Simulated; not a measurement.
Ga2O3 built on the A-La2O3 prototype at its r2SCAN geometry, run in a PAW code at 4 levels of theory. (Calculated; spin-unpolarised; the phase may be known or hypothetical.)

The HSE06 input:
```yaml
crystal:
  lattice:
    - [2.9909457806, 0.0, 0.0]
    - [-1.4954728903, 2.5902350273, 0.0]
    - [0.0, 0.0, 6.8458074855]
  atoms:
    - { symbol: Ga, position: [0.3333333333, 0.6666666667, 0.2039192948] }
    - { symbol: Ga, position: [0.6666666667, 0.3333333333, 0.7960807052] }
    - { symbol: O, position: [0.0, 0.0, 0.0] }
    - { symbol: O, position: [0.3333333333, 0.6666666667, 0.691599072] }
    - { symbol: O, position: [0.6666666667, 0.3333333333, 0.308400928] }
kpoints:
  mp_grid: { grid: [6, 6, 2] }
  band_path:
    path:
      - [0.0, 0.0, 0.0]
      - [0.5, 0.0, 0.0]
      - [0.3333333333, 0.3333333333, 0.0]
      - [0.0, 0.0, 0.5]
      - [0.5, 0.0, 0.5]
      - [0.3333333333, 0.3333333333, 0.5]
    npoints: 1
hamiltonian:
  xc: hse06
scf:
  occupations: { method: fixed }
  n_extra_bands: 5
output:
  forces: true
  stress: true
  eigenvalues: true
  write_density: true
  write_potential: true
  elf: true
  volumetric_format: npy
```

Main results, then, where recorded, the levels near the gap in eV from the Fermi energy (columns number the bands from 0), one row a point of the path (Γ, M, K, A, L, H):
```
Crystal: 5 atoms, lattice volume = 53.036 Å³
Symmetry: 12 space group operations
Space group: P-3m1 (ITA 164)
```
```
Basis set: ecut = 420 eV, 1031 PW (Γ)
k-points: 14 of 72
SCF 1 stopped early in 3 iterations: F = -9269.238855 eV  dr2 = 4.57e-4
Exchange kernel: α = 0.2500, screened, ω = 0.2079 Å⁻¹, Wigner–Seitz truncation, v(0) = 1031.0498 eV·Å³, q-mesh 6×6×2
SCF 2 stopped early in 7 iterations: F = -9269.838680 eV  dr2 = 4.23e-6
hybrid outer 1: dexx = +2.606e-2 eV, tail = 9.64e-5 eV
SCF 3 converged in 5 iterations: F = -9269.837884 eV  dr2 = 2.81e-9
hybrid outer 2: dexx = +1.503e-6 eV, tail = 4.31e-8 eV, Δε = 3.18e-3 eV, ΔF = 5.20e-3 eV/Å
Free energy (F): -9269.837884 eV
Fermi energy:    6.694964 eV
--- Forces (eV/Å), atoms counted from 1 ---
  atom   1  Ga      0.00000      0.00000      0.05435
  atom   2  Ga      0.00000      0.00000    -0.05435
  atom   3  O       0.00000      0.00000      0.00000
  atom   4  O       0.00000      0.00000      0.16885
  atom   5  O       0.00000      0.00000    -0.16885
--- Stress (GPa, compression-positive) ---
       -0.385774       0.000000       0.000000
        0.000000      -0.385774       0.000000
        0.000000       0.000000       0.030372
  P = ⅓ Tr σ = -0.2471 GPa (-2.471 kbar)
```
```tsv
band_19	band_20	band_21	band_22	band_23	band_24
-0.884	-0.884	0.000	4.185	7.609	8.312
-1.696	-0.739	-0.733	6.282	9.771	9.968
-0.956	-0.956	-0.760	8.926	8.926	12.276
-1.017	-0.897	-0.897	5.156	6.836	8.344
-2.034	-0.663	-0.315	6.527	9.326	9.601
-1.230	-1.230	-0.922	8.987	8.987	12.372
```

HSE06 gives a direct gap of 4.19 eV at Γ.

**Question.** In the first input these blocks are replaced (the band path and keys that only write files left aside):
```yaml
crystal:
  # lattice and atoms as above
  host: atoms
hamiltonian:
  xc:
    exchange: pbe
    correlation: pbe
    exx: { coeff: inverse_dielectric }
```
What comes out?

**Answer.**
```
ε∞ on k-mesh 6×6×4 of a primitive cell: xx 4.3720, yy 4.3720, zz 3.4052; 3/Tr ε∞, of that cell with its empty space = 0.24693059204287093
Basis set: ecut = 420 eV, 1031 PW (Γ)
k-points: 14 of 72
SCF 1 stopped early in 3 iterations: F = -9269.236155 eV  dr2 = 4.54e-4
Exchange kernel: α = 0.2469, full range, Wigner–Seitz truncation, v(0) = 8380.6899 eV·Å³, q-mesh 6×6×2
SCF 2 stopped early in 7 iterations: F = -9270.159854 eV  dr2 = 1.07e-5
hybrid outer 1: dexx = +3.179e-2 eV, tail = 1.14e-4 eV
SCF 3 converged in 5 iterations: F = -9270.159174 eV  dr2 = 5.07e-10
hybrid outer 2: dexx = +1.992e-6 eV, tail = 4.25e-8 eV, Δε = 2.60e-3 eV, ΔF = 1.34e-2 eV/Å
SCF 4 converged in 2 iterations: F = -9270.159174 eV  dr2 = 2.06e-10
hybrid outer 3: dexx = +8.115e-10 eV, tail = 6.24e-10 eV, Δε = 9.00e-5 eV, ΔF = 1.64e-4 eV/Å
Free energy (F): -9270.159174 eV
Fermi energy:    6.319702 eV
--- Forces (eV/Å), atoms counted from 1 ---
  atom   1  Ga      0.00000      0.00000      0.06119
  atom   2  Ga      0.00000      0.00000    -0.06119
  atom   3  O       0.00000      0.00000      0.00000
  atom   4  O       0.00000      0.00000      0.16885
  atom   5  O       0.00000      0.00000    -0.16885
--- Stress (GPa, compression-positive) ---
       -0.362299       0.000000       0.000000
        0.000000      -0.362299       0.000000
        0.000000       0.000000       0.011249
  P = ⅓ Tr σ = -0.2378 GPa (-2.378 kbar)
```
```tsv
band_19	band_20	band_21	band_22	band_23	band_24
-0.883	-0.883	0.000	4.875	8.332	9.037
-1.711	-0.743	-0.740	6.997	10.505	10.699
-0.966	-0.966	-0.763	9.660	9.660	13.022
-1.019	-0.895	-0.895	5.862	7.555	9.066
-2.051	-0.662	-0.321	7.245	10.051	10.332
-1.243	-1.243	-0.927	9.722	9.722	13.119
```
The DDH-PBE0 gap is direct at Γ: 4.88 eV. The mean stress, -0.2 GPa, is small, and the program warns that its thresholds are loose for a hybrid's stress.

**Question.** In the first input these blocks are replaced (the band path and keys that only write files left aside):
```yaml
hamiltonian:
  xc: pbe0
```
What comes out?

**Answer.**
```
Basis set: ecut = 420 eV, 1031 PW (Γ)
k-points: 14 of 72
SCF 1 stopped early in 3 iterations: F = -9269.236272 eV  dr2 = 4.55e-4
Exchange kernel: α = 0.2500, full range, Wigner–Seitz truncation, v(0) = 8380.6899 eV·Å³, q-mesh 6×6×2
SCF 2 stopped early in 7 iterations: F = -9270.174260 eV  dr2 = 1.22e-5
hybrid outer 1: dexx = +3.295e-2 eV, tail = 1.22e-4 eV
SCF 3 converged in 5 iterations: F = -9270.173557 eV  dr2 = 4.59e-10
hybrid outer 2: dexx = +2.262e-6 eV, tail = 4.60e-8 eV, Δε = 2.71e-3 eV, ΔF = 1.44e-2 eV/Å
SCF 4 converged in 2 iterations: F = -9270.173556 eV  dr2 = 2.30e-10
hybrid outer 3: dexx = +9.040e-10 eV, tail = 6.95e-10 eV, Δε = 9.62e-5 eV, ΔF = 1.75e-4 eV/Å
Free energy (F): -9270.173556 eV
Fermi energy:    6.299260 eV
--- Forces (eV/Å), atoms counted from 1 ---
  atom   1  Ga      0.00000      0.00000      0.06435
  atom   2  Ga      0.00000      0.00000    -0.06435
  atom   3  O       0.00000      0.00000      0.00000
  atom   4  O       0.00000      0.00000      0.17629
  atom   5  O       0.00000      0.00000    -0.17629
--- Stress (GPa, compression-positive) ---
       -0.473647       0.000000       0.000000
        0.000000      -0.473647       0.000000
        0.000000       0.000000      -0.065999
  P = ⅓ Tr σ = -0.3378 GPa (-3.378 kbar)
```
```tsv
band_19	band_20	band_21	band_22	band_23	band_24
-0.883	-0.883	0.000	4.906	8.366	9.068
-1.713	-0.744	-0.739	7.029	10.541	10.732
-0.967	-0.967	-0.764	9.696	9.696	13.056
-1.019	-0.895	-0.895	5.892	7.587	9.097
-2.053	-0.662	-0.322	7.277	10.083	10.368
-1.245	-1.245	-0.928	9.757	9.757	13.154
```
The PBE0 gap is direct at Γ: 4.91 eV. The mean stress, -0.3 GPa, is small, and the program warns that its thresholds are loose for a hybrid's stress.

**Question.** In the first input these blocks are replaced (the band path and keys that only write files left aside):
```yaml
hamiltonian:
  xc: r2scan0
```
What comes out?

**Answer.**
```
Basis set: ecut = 500 eV, 1393 PW (Γ)
k-points: 14 of 72
SCF 1 stopped early in 5 iterations: F = -9288.037722 eV  dr2 = 5.87e-5
Exchange kernel: α = 0.2500, full range, Wigner–Seitz truncation, v(0) = 8380.6899 eV·Å³, q-mesh 6×6×2
SCF 2 stopped early in 7 iterations: F = -9284.639678 eV  dr2 = 2.38e-6
hybrid outer 1: dexx = +1.721e-2 eV, tail = 5.69e-5 eV
SCF 3 converged in 5 iterations: F = -9284.639158 eV  dr2 = 1.01e-9
hybrid outer 2: dexx = +7.870e-7 eV, tail = 2.09e-8 eV, Δε = 2.73e-3 eV, ΔF = 4.90e-3 eV/Å
Free energy (F): -9284.639158 eV
Fermi energy:    6.001807 eV
--- Forces (eV/Å), atoms counted from 1 ---
  atom   1  Ga      0.00000      0.00000      0.20630
  atom   2  Ga      0.00000      0.00000    -0.20630
  atom   3  O       0.00000      0.00000      0.00000
  atom   4  O       0.00000      0.00000      0.44794
  atom   5  O       0.00000      0.00000    -0.44794
--- Stress (GPa, compression-positive) ---
       -5.785179       0.000000       0.000000
        0.000000      -5.785179       0.000000
        0.000000       0.000000      -4.021123
  P = ⅓ Tr σ = -5.1972 GPa (-51.972 kbar)
```
```tsv
band_19	band_20	band_21	band_22	band_23	band_24
-0.914	-0.914	0.000	5.345	8.868	9.578
-1.707	-0.763	-0.758	7.523	11.093	11.294
-0.969	-0.969	-0.789	10.236	10.236	13.682
-1.002	-0.936	-0.936	6.327	8.039	9.633
-2.052	-0.682	-0.330	7.778	10.635	10.894
-1.244	-1.244	-0.957	10.297	10.297	13.785
```
The r2SCAN0 gap is direct at Γ: 5.34 eV. The mean pressure at these positions is -5.2 GPa, compression counted positive. (The program warns that its thresholds are loose for a hybrid's stress.)

Totals of different functionals can't be compared.

Spin-orbit coupling is left out.

The meshes of the hybrids are coarse, so their gaps aren't converged to the digits shown.

Timing: 8 timed runs behind this (inputs of 5 atoms) took 3.3 s to 2.6 min of wall time each (median 43 s), on 2 threads of AMD EPYC 7R13 (Zen 3), plus one NVIDIA H100 GPU for 4 of the runs. Among them: PBE band structure, 3.3 s on 2 threads; PBE0 single point, 15 s on one NVIDIA H100 GPU, with 2 threads; HSE06 single point, 31 s on one NVIDIA H100 GPU, with 2 threads; r2SCAN relaxation, 33 s on 2 threads; r2SCAN0 single point, 53 s on one NVIDIA H100 GPU, with 2 threads; PBE relaxation, 78 s on 2 threads. The times give a sense of scale, and aren't a controlled comparison. The machines were shared, so the times are rough. The program was a development build.
